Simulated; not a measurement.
Level of theory: DFT PBE, scalar-relativistic, plane waves, PAW. All cells share a 420 eV cutoff and Γ-centred k meshes spaced about 0.3 Å⁻¹ or finer (0.25 for metals, 2π included). No spin polarisation.

These are static total energies at zero pressure.

Two relaxed structures of Tl2Te:

A.

```cif
data_structure
_symmetry_space_group_name_H-M 'P-3m1'
_symmetry_Int_Tables_number 164
_cell_length_a 4.8531
_cell_length_b 4.8531
_cell_length_c 5.6813
_cell_angle_alpha 90.000
_cell_angle_beta 90.000
_cell_angle_gamma 120.000
_cell_volume 115.88
loop_
_atom_site_label
_atom_site_type_symbol
_atom_site_symmetry_multiplicity
_atom_site_Wyckoff_symbol
_atom_site_fract_x
_atom_site_fract_y
_atom_site_fract_z
_atom_site_occupancy
Tl1 Tl 2 d 0.66667 0.33333 0.79584 1
Te1 Te 1 b 0.00000 0.00000 0.50000 1
```

B.

```cif
data_structure
_symmetry_space_group_name_H-M 'P6_3mc'
_symmetry_Int_Tables_number 186
_cell_length_a 4.8060
_cell_length_b 4.8060
_cell_length_c 11.9413
_cell_angle_alpha 90.000
_cell_angle_beta 90.000
_cell_angle_gamma 120.000
_cell_volume 238.87
loop_
_atom_site_label
_atom_site_type_symbol
_atom_site_symmetry_multiplicity
_atom_site_Wyckoff_symbol
_atom_site_fract_x
_atom_site_fract_y
_atom_site_fract_z
_atom_site_occupancy
Tl1 Tl 2 b 0.66667 0.33333 0.85472 1
Tl2 Tl 2 a 0.00000 0.00000 0.14424 1
Te1 Te 2 b 0.66667 0.33333 0.50104 1
```

**Question.** Which form is favoured at zero pressure, and by what margin per atom?

**Answer.** A is lower, by 5 meV/atom. A has space group P-3m1 (No. 164), 38.6 Å³/atom and a gap of 0.16 eV on its mesh; B has space group P6_3mc (No. 186), 39.8 Å³/atom and a gap of 0.53 eV. In A, Tl has 3 Te at 3.27 Å and 3 Tl at 3.64 Å; Te is surrounded by 6 Tl at 3.27 Å. In B, around Tl on its first site lie 3 Te at 3.28 Å and 3 Tl at 3.74 Å; around Tl on its second site lie 3 Te at 3.26 Å and 3 Tl at 3.74 Å; Te has 6 Tl at 3.26–3.28 Å. Both come from trial cells of a structure search. The part of the Crystallography Open Database at hand lists Tl2Te in space group No. 15, which no cell shown has.

Weakly bound directions are ill-defined at this level, which has no dispersion term (P6_3mc), and this can change margins and order among such cells. These runs have no spin–orbit coupling, which can matter for Te and Tl. Kohn–Sham gaps at this level usually fall short of measured ones. The missing spin–orbit coupling can work the other way here. Small gaps are read on the mesh alone, and bands can cross between its points. With atoms moved at random, A and B came back.

Wall-clock times, where recorded: PBE phonon run, 4.1 min on 3 threads; PBE cell relaxation (2 runs, 3 to 6 atoms), 39 s to 9.4 min each on one thread. They ran on Arm Neoverse V1. Launch command of the longest: `dft run input.yaml --threads 1 --pin off --max-ram 2560MiB --backend cpu --events-out ev --progress --plain --runs-dir out`. Each time covers all that its run computed. The hosts were shared, and the program was a development build.
